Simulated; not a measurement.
A generator proposed this cell of TiSi.

```xyz
2
Lattice="0.0000 2.5364 2.5364 2.5364 0.0000 2.5364 2.5364 2.5364 0.0000" Properties=species:S:1:pos:R:3 pbc="T T T"
Ti    3.8046    3.8046    3.8046
Si    0.0000    0.0000    0.0000
```

All numbers below come from DFT PBE, scalar-relativistic, plane waves, PAW. Cutoff 420 eV; k points 6×6×6 on the computed 2-atom cell (Γ-centred); Gaussian smearing, width 0.10 eV; no spin polarisation.

The zero of energy is the elements' standard structures at the same level; no fitted shifts are applied.

Question: How far from equilibrium is it?

Answer: The pressure is 46.7 GPa (it wants to expand), the largest force is 0.00 eV/Å (symmetry fixes the atoms), and the energy is +1.47 eV/atom against the elements. The shortest distance is 2.20 Å.

Question: Is it a good guess?

Answer: A rough one: relaxing gains about 0.87 eV/atom in 11 ionic steps and ends at +0.600 eV/atom on the finer mesh. The symmetry stays F-43m (No. 216). The end has the zinc blende type. The volume per atom grows by 48.8 %, from 16.3 to 24.3 Å³. The shortest distance goes from 2.20 Å (Ti–Si) to 2.51 Å (Ti–Si). Conventional cell: a = 5.792 Å. Ti is surrounded by 4 Si at 2.51 Å; around Si lie 4 Ti at 2.51 Å.

The last run used a 10×10×10 mesh for its 2-atom cell and Gaussian smearing of 0.01 eV. The relaxation can't lower the symmetry of the start, and the grade says only how near the guess is to its own end. A structure relaxed within its symmetry needn't be a true minimum. Another cell of TiSi relaxed alike, in C2/m, lies 1.19 eV/atom lower, so this cell isn't the stable form at this level.

Wall time of the runs, where recorded: PBE single point (2 atoms), 1.6 s; PBE cell relaxation (3 runs, 2 to 8 atoms), 15 s to 9.4 min each. They ran on one thread of AMD EPYC (Zen 3). Launch command: `dft run input.yaml --threads 1 --pin off --max-ram 2560MiB --backend cpu --events-out ev --progress --plain --runs-dir out`. Each time covers all that its run computed. The hosts were shared, and the program was a development build.
